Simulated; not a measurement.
Theory: DFT PBE, scalar-relativistic, plane waves, PAW. All cells share a 420 eV cutoff and Γ-centred k meshes spaced at most about 0.3 Å⁻¹ (about 0.25 or finer for metals, 2π included). Spin is collinear in cells that carry moments; the others ran without spin or lost their moments.

Each guess is relaxed in cell and atoms at zero pressure, on a coarse mesh first where it starts far from rest and then on a converged one. The steps can't lower the symmetry of the start, but it can rise. Energies are static (0 K, no zero-point motion).

Two unrelaxed guesses for Al2RuN3:

A. (collinear spin from parallel moments)

```yaml
crystal:
  lattice:
    - [2.38548, 1.37726, 3.77175]
    - [-2.38548, 1.37726, 3.77175]
    - [0.00000, -2.75451, 3.77175]
  atoms:
    - { symbol: Al, position: [0.62547, 0.62547, 0.62547] }
    - { symbol: Al, position: [0.37453, 0.37453, 0.37453] }
    - { symbol: Ru, position: [0.00000, 0.00000, 0.00000] }
    - { symbol: N, position: [0.00000, 0.50000, 0.00000] }
    - { symbol: N, position: [0.50000, 0.00000, 0.00000] }
    - { symbol: N, position: [0.00000, 0.00000, 0.50000] }
```

B. (collinear spin from parallel moments)

```yaml
crystal:
  lattice:
    - [5.17732, 0.00000, 0.00000]
    - [-2.58866, 4.48369, 0.00000]
    - [0.00000, 0.00000, 3.19401]
  atoms:
    - { symbol: Al, position: [0.33333, 0.66667, 0.50000] }
    - { symbol: Al, position: [0.66667, 0.33333, 0.50000] }
    - { symbol: Ru, position: [0.00000, 0.00000, 0.50000] }
    - { symbol: N, position: [0.50000, 0.00000, 0.50000] }
    - { symbol: N, position: [0.00000, 0.50000, 0.50000] }
    - { symbol: N, position: [0.50000, 0.50000, 0.50000] }
```

Question: Which guess leads to the lower structure, and by how much?

Answer: A ends lower, by 0.66 eV/atom. A: R-3m at 12.4 Å³/atom → R-3m at 11.2 Å³/atom; B: P6/mmm at 12.4 Å³/atom → P6/mmm at 15.9 Å³/atom. Counting N atoms around Al and Ru (those within 1.25 times the shortest such distance or 1.15 times the sum of covalent radii, 1.27 where that leaves under three; the shortest distance is added where it exceeds 1.18 times the sum of covalent radii), the end of A has Al 3, Ru 6 and the end of B has Al 3, Ru 6 from 3.0 Å. End of A. Conventional cell: a = 5.538 Å, c = 7.624 Å. Around Al lie 3 N at 1.99 Å and 1 Ru at 2.46 Å; Ru has 6 N at 2.04 Å and 2 Al at 2.46 Å; N has 2 Al at 1.99 Å and 2 Ru at 2.04 Å. End of B. Conventional cell: a = 6.001 Å, c = 3.068 Å. Al has 3 N at 1.73 Å, 2 Al at 3.07 Å, 3 Al at 3.46 Å and 3 Ru at 3.46 Å; around Ru lie 6 N at 3.00 Å, 2 Ru at 3.07 Å and 6 Al at 3.46 Å; N is surrounded by 2 Al at 1.73 Å, 6 N at 3.00–3.07 Å and 2 Ru at 3.00 Å.

Cells without such a test can be saddle points. Shaken at random and relaxed again, the end of A falls into a cell with space group P1 (No. 1), 0.62 eV/atom lower and the lowest form computed, so it is a saddle point or a shallow minimum. Even the lowest of the cells shown lies +0.30 eV/atom against the elements. The magnetic state reached may not be the lowest. Some structure types and database cells were kept out of the candidates from the start, so a known form may be missing.
